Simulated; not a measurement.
# 6 guesses for Mg₇Se and where they end

These are results of DFT PBE, scalar-relativistic, plane waves, PAW, not measurements. All cells share a 420 eV cutoff and Γ-centred k meshes spaced about 0.3 Å⁻¹ or finer (0.25 for metals, 2π included). No spin polarisation in the final relaxations.

Each guess was relaxed in cell and atoms at zero pressure, within the symmetry of its start. All energies are static (0 K, no zero-point motion). Coordination counts Mg atoms around Se (those within 1.25 times the shortest such distance or 1.15 times the sum of covalent radii; a plus sign parts nearer from farther groups; the shortest distance is added where it is long for a bond).

| guess | made from | start group | V start (Å³/atom) | end group | V end (Å³/atom) | coordination at the end | gap on mesh (eV) | E over the lowest end (meV/atom) |
| --- | --- | --- | --- | --- | --- | --- | --- | --- |
| 1 | a cell proposed by chemical analogy | P-3m1 | 17.5 | P-3m1 | 24.2 | Se 6 | 0 | 14 |
| 2 | a cell proposed by chemical analogy | Im-3m | 17.5 | ? | ? | ? | ? | ? |
| 3 | a cell proposed by chemical analogy | P-6m2 | 17.5 | P-6m2 | 22.4 | Se 12 from 3.1 Å | 0 | 38 |
| 4 | random cell | P4mm | 21.9 | P4mm | 23.6 | Se 4+4 | 0 | 27 |
| 5 | random cell | I422 | 21.9 | I4/mmm | 22.8 | Se 10+4 from 3.1 Å | 0 | 62 |
| 6 | Zn7Mo type | Fm-3m | 17.5 | Fm-3m | 22.3 | Se 12 from 3.2 Å | 0 | 0 |

Guess 2 as it starts:

```xyz
8
Lattice="-3.2700 3.2700 3.2700 3.2700 -3.2700 3.2700 3.2700 3.2700 -3.2700" Properties=species:S:1:pos:R:3 pbc="T T T"
Mg    3.2700    0.0000    0.0000
Mg    1.6350    1.6350    1.6350
Mg    0.0000    3.2700    0.0000
Mg    1.6350   -1.6350    1.6350
Mg    0.0000    0.0000    3.2700
Mg   -1.6350    1.6350    1.6350
Mg    1.6350    1.6350   -1.6350
Se    0.0000    0.0000    0.0000
```

Task: Fill in the missing row: what does this guess relax into, and where does it rank?

Result: It ends in space group Im-3m (No. 229), with a = 7.123 Å, 22.6 Å³/atom and no gap. It lies 88 meV/atom over the lowest end, above guess 5 and so the highest of the set. Counting Mg atoms around Se, this end has Se 8+6 from 3.1 Å and the lowest (guess 6) has Se 12 from 3.2 Å.

```cif
data_structure
_symmetry_space_group_name_H-M 'P 1'
_symmetry_Int_Tables_number 1
_cell_length_a 6.1686
_cell_length_b 6.1686
_cell_length_c 6.1686
_cell_angle_alpha 109.471
_cell_angle_beta 109.471
_cell_angle_gamma 109.471
_cell_volume 180.69
loop_
_atom_site_label
_atom_site_type_symbol
_atom_site_fract_x
_atom_site_fract_y
_atom_site_fract_z
_atom_site_occupancy
Mg1 Mg 0.00000 0.50000 0.50000 1
Mg2 Mg 0.50000 0.50000 0.50000 1
Mg3 Mg 0.50000 0.00000 0.50000 1
Mg4 Mg 0.00000 0.50000 0.00000 1
Mg5 Mg 0.50000 0.50000 0.00000 1
Mg6 Mg 0.50000 0.00000 0.00000 1
Mg7 Mg 0.00000 0.00000 0.50000 1
Se1 Se 0.00000 0.00000 0.00000 1
```

Formation energies are uncorrected and refer to the elements' standard structures at the same level.

Task: Is the lowest end bound against the elements?

Result: Yes: its formation energy is −0.16 eV/atom. It lies below the elements, which doesn't yet make it stable against other compounds or structures.

For metals, differences of a few meV/atom aren't resolved. The reference form of Se is held partly by dispersion forces, which this level lacks. With atoms moved at random, P4mm came back. The Fm-3m cell has imaginary phonons, to 44i cm⁻¹ on its k mesh, which in a cell without a gap can be an artefact. Without a clear test, and held by symmetry: P-3m1, P-6m2, I4/mmm and Im-3m. A lower structure may well exist outside this small set. Some candidate types were left out of the draw beforehand, so a known form may be missing.

Guess 2 keeps its body-centred arrangement and ends highest, at 88 meV/atom, while the lowest end surrounds Se with twelve Mg atoms, as in a close-packed metal. This suggests that the packing of the Mg-rich framework matters, in line with magnesium's own preference for close packing. Coordination number alone doesn't set the order, since guess 3 also has twelve neighbours yet lies at 38 meV/atom. Guess 1, with six nearer neighbours and the largest volume, is only 14 meV/atom up, so stronger Mg–Se contacts probably offset much of the cost of a looser metal framework.

The missing gaps fit the electron count: Se needs only two electrons to fill its 4p shell, and the many left over occupy delocalised Mg states. The negative formation energy probably reflects this charge transfer rather than any special stability of Mg₇Se. The natural competitor is a mixture of the strongly ionic salt MgSe and Mg metal, into which such a Mg-rich phase would be expected to separate.

Run times: 12 of the runs behind this (PBE cell relaxation; inputs of 8 atoms) needed 8.9 to 95 s of wall time each (median 21 s), on one thread of Intel Xeon 6975P-C (Granite Rapids). Launch command: `dft run input.yaml --threads 1 --pin off --max-ram 2560MiB --backend cpu --events-out ev --progress --plain --runs-dir out`. The hosts were shared, and the program was a development build.
